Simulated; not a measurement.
Theory: DFT PBE, scalar-relativistic, plane waves, PAW. All cells share a 420 eV cutoff and Γ-centred k meshes spaced at most about 0.3 Å⁻¹ (about 0.25 or finer for metals, 2π included). No spin polarisation.

All energies are static (0 K, no zero-point motion).

Compare these two cells of Si4N, each relaxed at this level.

A.

```xyz
10
Lattice="2.8359 0.0000 0.0000 -1.4179 2.4560 0.0000 0.0000 0.0000 21.3218" Properties=species:S:1:pos:R:3 pbc="T T T"
Si    0.0000    1.6373    1.0428
Si    0.0000    1.6373    3.5566
Si    0.0000    0.0000    8.0166
Si    0.0000    0.0000    5.6073
Si    1.4179    0.8187   20.2790
Si    1.4179    0.8187   17.7651
Si    0.0000    0.0000   13.3052
Si    0.0000    0.0000   15.7145
N     1.4179    0.8187    8.6061
N     0.0000    1.6373   12.7157
```

B.

```xyz
10
Lattice="-3.8294 3.8294 2.6126 3.8294 -3.8294 2.6126 3.8294 3.8294 -2.6126" Properties=species:S:1:pos:R:3 pbc="T T T"
Si   -0.6458    2.3976    2.3752
Si    1.4318   -0.6458    1.0689
Si    4.4752    1.4318   -0.2374
Si    3.1836    2.3976    1.5437
Si    2.3976    0.6458    2.8501
Si    1.4318    3.1836    0.2374
Si    2.3976    4.4752   -1.5437
Si    0.6458    1.4318    4.1564
N     0.0000    3.8294    1.3063
N     0.0000    0.0000    0.0000
```

Question: Which form is favoured at zero pressure, and by what margin per atom?

Answer: B is lower, by 47 meV/atom. A has space group P-3m1 (No. 164), 14.9 Å³/atom and no gap on its mesh; B has space group I4_1/a (No. 88), 15.3 Å³/atom and no gap. Counting Si atoms around N (those within 1.25 times the shortest such distance or 1.15 times the sum of covalent radii, 1.27 where that leaves under three), A has N 3 and B has N 4. A holds Si–Si nets (shortest 2.41 Å); B holds Si–Si bonds in all directions (shortest 2.32 Å). Even the lower one lies +0.03 eV/atom against the reference forms of the elements (uncorrected), a margin that errors in the energy of the gaseous reference can exceed. In A, Si on its first site has 4 Si at 2.51–2.65 Å and 6 Si at 2.84 Å; around Si on its second site lie 4 Si at 2.51–2.62 Å and 6 Si at 2.84 Å; N is surrounded by 3 Si at 1.74 Å; 2 more sites not described. In B, Si has 1 N at 1.90 Å and 3 Si at 2.32–2.40 Å; N has 4 Si at 1.90 Å. Both come from invented guesses. The lowest form computed isn't among them: it has space group P-1 (No. 2), 15.2 Å³/atom and lies 41 meV/atom below the best shown.

No dispersion correction is applied, so the spacing and binding between layers, chains or molecules are poorly described (P-3m1), and this can change margins and order among such cells. Cells relaxed within their symmetry can be saddle points. Some structure types and database cells were kept out of the candidates from the start, so a known form may be missing.
